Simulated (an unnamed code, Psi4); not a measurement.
## Computed against measured: atomisation enthalpy at 298 K

6 molecules with nitrogen; the atomisation enthalpy at 298 K in kJ/mol, computed less measured. Shapes, held fixed at every level: PBE0-D4/def2-TZVP. Flexible molecules stand in one conformer, not always the lowest. Thermal terms are harmonic and unscaled (PBE0-D4/def2-TZVP); the spin-orbit lowering of the free atoms is taken from their spectra. Programs: unnamed code, Psi4 1.11. Measured values: Active Thermochemical Tables, CRC Handbook of Chemistry and Physics.

Levels: A = HF/STO-3G; B = B3LYP-D4/def2-TZVPP; C = BHLYP-D4/def2-TZVPP; D = CCSD(T)/def2-SVP.

```csv
molecule,from tabulated heats,A,B,C,D
HOCN (cyanic acid),1671,-880,+2,-126,-121
NH3 (ammonia),1172,-368,+9,-36,-105
N2H3 (SMILES [NH]N),1374,-653,+42,-48,-145
C2H3N (isocyanomethane),2397,-610,-1,-102,-134
CH3NO (formamide),2286,-903,+11,-112,-153
CH4N2O (urea),3029,-1294,+13,-148,-229
```

(1) Which level does best on this set, which worst, and which err to one side?

## Answers

(1) 
| level | kind | mean error | mean absolute error | worst case |
| --- | --- | --- | --- | --- |
| HF/STO-3G | Hartree–Fock | -784.7 | 784.7 | CH4N2O |
| B3LYP-D4/def2-TZVPP | global hybrid | +12.7 | 13.0 | N2H3 |
| BHLYP-D4/def2-TZVPP | global hybrid | -95.3 | 95.3 | CH4N2O |
| CCSD(T)/def2-SVP | coupled cluster or CI | -147.8 | 147.8 | CH4N2O |

On this set B3LYP-D4/def2-TZVPP has the smallest mean absolute error and HF/STO-3G the largest. HF/STO-3G is too low in 6 of 6; B3LYP-D4/def2-TZVPP is too high in 5 of 6; BHLYP-D4/def2-TZVPP is too low in 6 of 6; CCSD(T)/def2-SVP is too low in 6 of 6. Heats of the atoms come from ATcT where it has them. The levels differ in basis as well as in method. The tabulated values of C2H3N, CH4N2O are in doubt (older tables, estimates, or at odds with other calculations) and kept here. Over the 4 molecules whose values aren't doubted the mean absolute errors are A 701.0; B 16.0; C 80.5; D 131.0. Hartree–Fock lacks correlation and underbinds. Correlated wave functions converge slowly with the basis. Open shells run unrestricted. The set is small.

Wall times: CCSD(T)/def2-SVP single point in the unnamed code (6 runs, 4 to 8 atoms), 0.25 to 1.4 s each on 2 to 4 threads; B3LYP-D4/def2-TZVPP single point in the unnamed code (6 runs, 4 to 8 atoms), 0.4 to 2.5 s each on 2 to 4 threads; BHLYP-D4/def2-TZVPP single point in the unnamed code (6 runs, 4 to 8 atoms), 0.4 to 1.6 s each on 2 to 4 threads; PBE0-D4/def2-TZVP vibrational analysis in the unnamed code (6 runs, 4 to 8 atoms), 7 to 42 s each on 2 to 4 threads. They ran on various AMD EPYC, Arm Neoverse and Intel Xeon processors. The times give a sense of scale, and aren't a controlled comparison. The hosts were shared, and the unnamed code was a development build.
